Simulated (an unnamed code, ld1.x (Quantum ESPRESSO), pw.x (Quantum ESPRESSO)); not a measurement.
## From atom to crystal: RRKJ potential for Sn

* Element: Sn
* Generator: ld1.x (Quantum ESPRESSO) 7.5
* Type: norm-conserving RRKJ (Kleinman–Bylander form)
* Functional: PBE
* Relativity: scalar-relativistic
* Frozen core: [Kr]
* Valence charge: 14
* Reference configuration: 4d10 5s2 5p2
* Partial waves: 5p (bound): rc 2.65 bohr; 4d (bound): rc 1.20 bohr; 5s (bound): rc 2.10 bohr
* Local potential: the s channel
* Core correction: Bessel-smoothed model core inside 1.25 bohr
* rho0: 0.01

Atomic tests: cutoffs needed: 90 Ry and 140 Ry (the cutoffs (Ry, on a coarse ladder) from which the occupation-weighted sum of valence levels, in a spherical-Bessel basis at the reference potential, stays within 10 and 1 mRy of its value at 400 Ry); ghost test: no extra level below or beside the all-electron valence levels (p, d, s, f tested) (spherical-Bessel basis up to 400 Ry, 20 bohr box); largest excitation error: -432 meV (all-electron minus pseudo) for 4d9 5s2 5p3, out of 7 test configurations.

Crystal test: bcc Sn in pw.x 7.5, no spin, 12³ k-points, Fermi–Dirac smearing 0.01 Ry, cutoffs 170/680 Ry. The reference is all-electron LAPW (unnamed code) with the same functional, mesh and smearing; V0 and B0 come from Birch–Murnaghan fits to the pressures at five volumes. Errors are pseudo minus all-electron; Δ is the rms difference of the E(V) curves that follow from these fits, minima aligned, over ±6 % about the mean V0. Mesh and smearing are coarse, so the numbers serve the comparison and aren't converged zero-temperature values; the lattice is a test structure that the element need not adopt.

All-electron: a0 = 3.809 Å (V0 = 27.63 Å³/atom), B0 = 46.7 GPa.

Question: How far does the potential miss the all-electron equation of state?

Answer: mean pressure error (GPa): +1.18; a0 (Å): 3.840; a0 error (%): +0.82; B0 error (%): -0.9; Δ (meV/atom): 7.0. This is a poor potential for the solid.

| V (Å³/atom) | P all-electron (GPa) | P pseudo (GPa) |
| --- | --- | --- |
| 26.399 | 2.38 | 3.84 |
| 27.093 | 0.96 | 2.27 |
| 27.788 | -0.26 | 0.91 |
| 28.483 | -1.32 | -0.27 |
| 29.177 | -2.23 | -1.29 |

Question: At the middle volume, how do free energy and pressure move when the wave cutoff is lowered (ecutrho kept at four times it)?

Answer:

| cutoff (Ry) | shift of F (meV/atom) | shift of P (GPa) |
| --- | --- | --- |
| 76 | +357.1 | -19.60 |
| 102 | +27.3 | +0.00 |
| 136 | +2.7 | +0.04 |

The run at the middle volume (72 k-points, 7 iterations) took about 87 s on one core of a shared host (Neoverse-V2, 32 threads, 247 GiB, load 13).
